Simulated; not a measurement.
P started on a Si site in diamond Si, 64 atoms, charge +2

These are results of DFT, PBEsol, PAW, plane waves, not measurements.

Command:

```sh
dft run in.yaml --threads 32 --pin off --max-ram 171000MiB --runs-dir r --events-out ev --progress --plain --backend cuda --devices 0,
```

The input less its lattice and atoms (starting moments on atoms near the defect: 1 μB in all):

```yaml
crystal:
  symmetry: { detect: false }
kpoints:
  mp_grid: { grid: [1, 1, 1], shift: [0.25, 0.25, 0.25] }
hamiltonian:
  xc: pbesol
total_charge: 2
magnetization:
  spin_polarized: true
scf:
  occupations: { method: fermi_dirac, width: 0.01 }
relax:
  f_tol: 0.03
  max_steps: 80
  escape_saddle: false
  adjacent_minimum: "off"
output:
  forces: true
  eigenvalues: true
  populations: true
  charged_corrections: { epsilon: 11.7 }
```

Start:

```xyz
64
Lattice="10.8656 0.0000 0.0000 0.0000 10.8656 0.0000 0.0000 0.0000 10.8656" Properties=species:S:1:pos:R:3 pbc="T T T"
Si   10.8582    0.0252   10.8604
Si    0.0025   10.8455    5.4520
Si   10.8576    5.4294   10.8559
Si    0.0007    5.4175    5.4303
Si    5.3978    0.0232    0.0053
Si    5.4161    0.0018    5.3935
Si    5.3941    5.4232   10.8615
Si    1.3789    1.3399    1.3735
Si    1.3517    1.3717    6.7940
Si    1.3732    6.7994    1.3710
Si    1.3535    6.7822    6.7874
Si    6.8192    1.3528    1.3597
Si    6.7819    1.3612    6.8136
Si    6.7691    6.7504    1.3475
Si    6.7818    6.7782    6.7632
Si    2.7251    2.7264   10.8528
Si    2.6947    2.6940    5.4428
Si    2.6940    8.1363    0.0073
Si    2.7375    8.1306    5.4031
Si    8.1237    2.7208   10.8516
Si    8.1560    2.7550    5.4320
Si    8.1764    8.1450   10.8539
Si    8.1638    8.1292    5.4210
Si    4.0354    4.0908    1.3801
Si    4.0353    4.0876    6.7963
Si    4.0974    9.5029    1.3673
Si    4.0957    9.4731    6.7691
Si    9.4927    4.0622    1.3656
Si    9.4900    4.0528    6.7875
Si    9.4954    9.4949    1.3043
Si    9.4962    9.5171    6.7771
Si    2.7261   10.8411    2.7412
Si    2.7667   10.8501    8.1499
Si    2.7067    5.4388    2.7061
Si    2.6723    5.4327    8.1626
Si    8.1191    0.0242    2.7107
Si    8.1482    0.0161    8.1756
Si    8.1635    5.4685    2.7006
Si    8.1491    5.4381    8.1515
Si    4.0742    1.4058    4.1189
Si    4.0572    1.3470    9.4768
Si    4.0706    6.7715    4.0673
Si    4.0435    6.7862    9.5312
Si    9.5362    1.3628    4.0815
Si    9.4913    1.3369    9.5006
Si    9.5053    6.8180    4.0725
Si    9.4963    6.8094    9.5046
Si   10.8607    2.6972    2.7312
Si    0.0183    2.7323    8.1487
Si    0.0024    8.1720    2.7159
Si    0.0038    8.1827    8.1542
Si    5.4358    2.7119    2.7269
Si    5.4550    2.7375    8.1440
Si    5.4195    8.1619    2.7181
Si    5.4328    8.1382    8.1881
Si    1.3322    4.0660    4.0722
Si    1.3854    4.0590    9.4953
Si    1.3415    9.4841    4.0498
Si    1.3485    9.5093    9.5008
Si    6.7869    4.0534    4.0812
Si    6.7453    4.0295    9.4955
Si    6.8136    9.5081    4.0994
Si    6.7825    9.4887    9.4790
P     5.4396    5.4779    5.4225
```

Steps:

```json
{"step": "start", "energy less the first (eV)": "0.000", "largest force component (eV/Å)": "0.815"}
{"step": "1", "energy less the first (eV)": "-0.459", "largest force component (eV/Å)": "0.251"}
{"step": "2", "energy less the first (eV)": "-0.495", "largest force component (eV/Å)": "0.060"}
{"step": "3", "energy less the first (eV)": "-0.499", "largest force component (eV/Å)": "0.006"}
```

A structure on the way, about -0.46 eV from the start:

```xyz
64
Lattice="10.8656 0.0000 0.0000 0.0000 10.8656 0.0000 0.0000 0.0000 10.8656" Properties=species:S:1:pos:R:3 pbc="T T T"
Si   10.8574    0.0069   10.8624
Si   10.8604   10.8641    5.4296
Si   10.8643    5.4297   10.8650
Si   10.8586    5.4354    5.4285
Si    5.4209    0.0039    0.0051
Si    5.4293   10.8620    5.4286
Si    5.4212    5.4364   10.8628
Si    1.3535    1.3481    1.3561
Si    1.3637    1.3613    6.7879
Si    1.3683    6.7914    1.3743
Si    1.3415    6.7820    6.7967
Si    6.7943    1.3588    1.3698
Si    6.7873    1.3518    6.7950
Si    6.7900    6.7759    1.3447
Si    6.7803    6.7743    6.7805
Si    2.7069    2.7158   10.8545
Si    2.7127    2.7118    5.4099
Si    2.7053    8.1492    0.0067
Si    2.7211    8.1309    5.4448
Si    8.1386    2.7168    0.0003
Si    8.1447    2.7367    5.4467
Si    8.1579    8.1527   10.8607
Si    8.1411    8.1474    5.4154
Si    4.0625    4.0711    1.3507
Si    4.0620    4.0776    6.7907
Si    4.0798    9.4966    1.3700
Si    4.0680    9.5061    6.7892
Si    9.4945    4.0711    1.3624
Si    9.5071    4.0664    6.7903
Si    9.5017    9.4996    1.3432
Si    9.4978    9.5078    6.7894
Si    2.7098   10.8610    2.7124
Si    2.7219    0.0033    8.1555
Si    2.7201    5.4147    2.7158
Si    2.7072    5.4479    8.1497
Si    8.1411    0.0059    2.7042
Si    8.1484    0.0136    8.1535
Si    8.1472    5.4552    2.7132
Si    8.1439    5.4180    8.1475
Si    4.0742    1.3498    4.0865
Si    4.0699    1.3554    9.4970
Si    4.0805    6.7776    4.0789
Si    4.0670    6.7948    9.5206
Si    9.5033    1.3648    4.0678
Si    9.5014    1.3489    9.5091
Si    9.5055    6.8011    4.0728
Si    9.4997    6.7943    9.5054
Si   10.8562    2.7104    2.7100
Si    0.0023    2.7147    8.1434
Si    0.0019    8.1626    2.7171
Si   10.8634    8.1654    8.1500
Si    5.4117    2.7231    2.7254
Si    5.4546    2.7293    8.1410
Si    5.4463    8.1460    2.7125
Si    5.4217    8.1530    8.1493
Si    1.3334    4.0691    4.0698
Si    1.3637    4.0686    9.4941
Si    1.3614    9.4920    4.0683
Si    1.3506    9.5046    9.5107
Si    6.7831    4.0750    4.0790
Si    6.7713    4.0559    9.5139
Si    6.7934    9.5164    4.0734
Si    6.7911    9.4970    9.4938
P     5.4326    5.4481    5.4363
```

End:

```xyz
64
Lattice="10.8656 0.0000 0.0000 0.0000 10.8656 0.0000 0.0000 0.0000 10.8656" Properties=species:S:1:pos:R:3 pbc="T T T"
Si   10.8596    0.0008   10.8612
Si   10.8639    0.0051    5.4257
Si   10.8628    5.4296   10.8634
Si   10.8618    5.4372    5.4300
Si    5.4244    0.0037   10.8650
Si    5.4285    0.0033    5.4309
Si    5.4282    5.4359   10.8648
Si    1.3506    1.3487    1.3559
Si    1.3604    1.3589    6.7966
Si    1.3597    6.7898    1.3644
Si    1.3487    6.7867    6.7934
Si    6.7910    1.3595    1.3649
Si    6.7873    1.3495    6.7917
Si    6.7898    6.7881    1.3510
Si    6.7847    6.7839    6.7884
Si    2.7058    2.7118   10.8572
Si    2.7134    2.7213    5.4106
Si    2.7098    8.1537   10.8640
Si    2.7214    8.1431    5.4473
Si    8.1467    2.7173   10.8639
Si    8.1377    2.7277    5.4458
Si    8.1486    8.1545   10.8630
Si    8.1438    8.1508    5.4141
Si    4.0646    4.0633    1.3465
Si    4.0762    4.0802    6.7785
Si    4.0683    9.4925    1.3654
Si    4.0705    9.5105    6.7933
Si    9.4942    4.0696    1.3638
Si    9.5115    4.0692    6.7921
Si    9.5049    9.5056    1.3582
Si    9.5003    9.5013    6.7975
Si    2.7089   10.8633    2.7099
Si    2.7116    0.0025    8.1491
Si    2.7147    5.4149    2.7167
Si    2.7189    5.4494    8.1428
Si    8.1470    0.0030    2.7122
Si    8.1481    0.0074    8.1488
Si    8.1404    5.4505    2.7198
Si    8.1442    5.4201    8.1457
Si    4.0664    1.3425    4.0728
Si    4.0695    1.3606    9.4983
Si    4.0791    6.7747    4.0809
Si    4.0696    6.7879    9.5167
Si    9.4933    1.3616    4.0724
Si    9.5058    1.3552    9.5103
Si    9.5118    6.7889    4.0735
Si    9.5032    6.7934    9.5052
Si   10.8559    2.7141    2.7066
Si   10.8627    2.7174    8.1486
Si   10.8630    8.1544    2.7109
Si   10.8644    8.1555    8.1476
Si    5.4085    2.7208    2.7164
Si    5.4440    2.7268    8.1399
Si    5.4464    8.1442    2.7211
Si    5.4140    8.1501    8.1458
Si    1.3407    4.0646    4.0708
Si    1.3605    4.0686    9.4996
Si    1.3615    9.4922    4.0731
Si    1.3538    9.5056    9.5101
Si    6.7742    4.0810    4.0795
Si    6.7870    4.0694    9.5161
Si    6.7877    9.5119    4.0751
Si    6.7939    9.5014    9.5051
P     5.4340    5.4393    5.4363
```

Self-consistency was reached.

Time: 7.1 s of wall time on one NVIDIA GB300 with 32 processor threads, on a host shared with other runs; peak host memory 2 GiB.

**Question.** How much energy did the relaxation gain, and which atom moved most?

**Answer.** 0.50 eV in 3 steps, from a start with small random displacements; atom 40 (Si) moved 0.08 Å, the median atom 0.03 Å (drift of the whole cell removed).

The moment started at 1 μB and ended at 0.7 μB; no other spin state is shown. The one k point has no symmetry partners, which can distort the end along one axis.
